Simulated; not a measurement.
All numbers below come from DFT PBE, scalar-relativistic, plane waves, PAW. Settings: cutoff 420 eV, Γ-centred meshes spaced at most about 0.3 Å⁻¹ (2π included), Gaussian smearing. No spin polarisation in the final relaxations.

All energies are static (0 K, no zero-point motion). All come from trial cells, and lower structures may exist.

Problem. Which of these relaxed structures of Al2O3 is the lowest in energy?
A.

```xyz
20
Lattice="-7.4808 7.4808 4.5039 7.4808 -7.4808 4.5039 7.4808 7.4808 -4.5039" Properties=species:S:1:pos:R:3 pbc="T T T"
Al    0.0000   12.7293    0.3794
Al    0.0000    2.2322    0.3794
Al    2.2322    7.4808    2.6314
Al   -2.2322    7.4808    2.6314
Al    0.0000    5.2485    1.8726
Al    0.0000    9.7130    1.8726
Al    5.2485    7.4808    4.1245
Al   -5.2485    7.4808    4.1245
O     0.0000   11.2211    1.1260
O     6.0177    6.0177    4.5039
O    -6.0177    6.0177    4.5039
O     0.0000    3.7404    1.1260
O     6.0177   -6.0177    4.5039
O     1.4631    1.4631    0.0000
O     1.4631    6.0177    2.2520
O     1.4631    8.9438    2.2520
O     3.7404    7.4808    3.3779
O    -1.4631    6.0177    2.2520
O    -1.4631    8.9438    2.2520
O    -3.7404    7.4808    3.3779
```

B.

```xyz
5
Lattice="2.3585 1.3617 2.3860 -2.3585 1.3617 2.3860 0.0000 -2.7234 2.3860" Properties=species:S:1:pos:R:3 pbc="T T T"
Al    0.0000    0.0000    2.1429
Al    0.0000    0.0000    5.0150
O    -1.4285    0.0000    3.5789
O     0.7142   -1.2371    3.5789
O     0.7142    1.2371    3.5789
```

Solution. B. It has space group R32 (No. 155); the next, A, with space group I4_1/amd (No. 141), lies 176 meV/atom higher. Counting O atoms around Al (those within 1.25 times the shortest such distance or 1.15 times the sum of covalent radii), the lowest has Al 6 and the next has Al 3.

Cells relaxed within their symmetry can be saddle points. The part of the Crystallography Open Database at hand lists Al2O3 in space groups No. 1, 12, 33, 167; no cell shown has one of them. Some candidate types were left out of the draw beforehand, so a known form may be missing.

Of two of the runs behind this (PBE cell relaxation; inputs of 5 to 20 atoms), the shorter took 11 s of wall time and the longer 1.7 min, on one thread of AMD EPYC 9R45 (Zen 5) or Arm Neoverse V1. Launch command: `dft run input.yaml --threads 1 --pin off --max-ram 2560MiB --backend cpu --events-out ev --progress --plain --runs-dir out`. The hosts were shared with other jobs. The program was a development build.
